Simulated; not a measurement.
Method: DFT PBE, scalar-relativistic, plane waves, PAW. All cells share a 420 eV cutoff and Γ-centred k meshes spaced at most about 0.3 Å⁻¹ (about 0.25 or finer for metals, 2π included). Spin is collinear in cells that carry moments; the others ran without spin or lost their moments.

All energies are static (0 K, no zero-point motion).

Two forms of Ti₃Al₄Ni were relaxed alike.

A. (parallel moments up to 0.5 μB, small opposite ones on other atoms)

```cif
data_structure
_symmetry_space_group_name_H-M 'P4/mmm'
_symmetry_Int_Tables_number 123
_cell_length_a 4.0056
_cell_length_b 4.0056
_cell_length_c 7.6413
_cell_angle_alpha 90.000
_cell_angle_beta 90.000
_cell_angle_gamma 90.000
_cell_volume 122.60
loop_
_atom_site_label
_atom_site_type_symbol
_atom_site_symmetry_multiplicity
_atom_site_Wyckoff_symbol
_atom_site_fract_x
_atom_site_fract_y
_atom_site_fract_z
_atom_site_occupancy
Ti1 Ti 1 c 0.50000 0.50000 0.00000 1
Al1 Al 4 i 0.00000 0.50000 0.73596 1
Ti2 Ti 1 a 0.00000 0.00000 0.00000 1
Ti3 Ti 1 d 0.50000 0.50000 0.50000 1
Ni1 Ni 1 b 0.00000 0.00000 0.50000 1
```

B. (no moments)

```cif
data_structure
_symmetry_space_group_name_H-M 'P4/mmm'
_symmetry_Int_Tables_number 123
_cell_length_a 5.8200
_cell_length_b 5.8200
_cell_length_c 3.6196
_cell_angle_alpha 90.000
_cell_angle_beta 90.000
_cell_angle_gamma 90.000
_cell_volume 122.61
loop_
_atom_site_label
_atom_site_type_symbol
_atom_site_symmetry_multiplicity
_atom_site_Wyckoff_symbol
_atom_site_fract_x
_atom_site_fract_y
_atom_site_fract_z
_atom_site_occupancy
Ti1 Ti 1 b 0.00000 0.00000 0.50000 1
Ti2 Ti 2 e 0.00000 0.50000 0.50000 1
Al1 Al 4 j 0.73150 0.73150 0.00000 1
Ni1 Ni 1 d 0.50000 0.50000 0.50000 1
```

Problem. Which form is favoured at zero pressure, and by what margin per atom?

Solution. B is lower, by 9 meV/atom. A has space group P4/mmm (No. 123), 15.3 Å³/atom and no gap on its mesh; B has space group P4/mmm (No. 123), 15.3 Å³/atom and no gap. Counting all near atoms (those within 1.25 times the shortest distance at each site; a plus sign parts nearer from farther groups), A has Ti 12, Al 12, Ni 12 and B has Ti 12, Al 12, Ni 8+4. Their magnetic states differ too. In A, Ti on its first site is surrounded by 4 Ti at 2.83 Å and 8 Al at 2.84 Å; around Al lie 2 Ni at 2.69 Å, 6 Ti at 2.69–2.84 Å and 4 Al at 2.83 Å; Ni has 8 Al at 2.69 Å and 4 Ti at 2.83 Å; 2 more sites not described. In B, Ti on a site of symmetry 4/mmm has 8 Al at 2.86 Å and 4 Ti at 2.91 Å; around Al lie 2 Ni at 2.63 Å, 2 Al at 2.69 Å, 6 Ti at 2.74–2.86 Å and 2 Al at 3.13 Å; Ni has 8 Al at 2.63 Å and 4 Ti at 2.91 Å; 1 more site not described. Both come from invented guesses. The lowest form computed isn't among them: it has space group P4/mmm (No. 123), 15.2 Å³/atom and lies 92 meV/atom below the best shown. Checks on B: no imaginary mode on a 1×1×2 q mesh.

The k mesh leaves some 4 meV/atom of noise in the energy of each metallic cell. A magnetic state wasn't ruled out in cells without spin, among them P4/mmm at 15.3 Å³/atom. Another magnetic order may lie lower. Cells relaxed within their symmetry can be saddle points. Some structure types and database cells were kept out of the candidates from the start, so a known form may be missing.
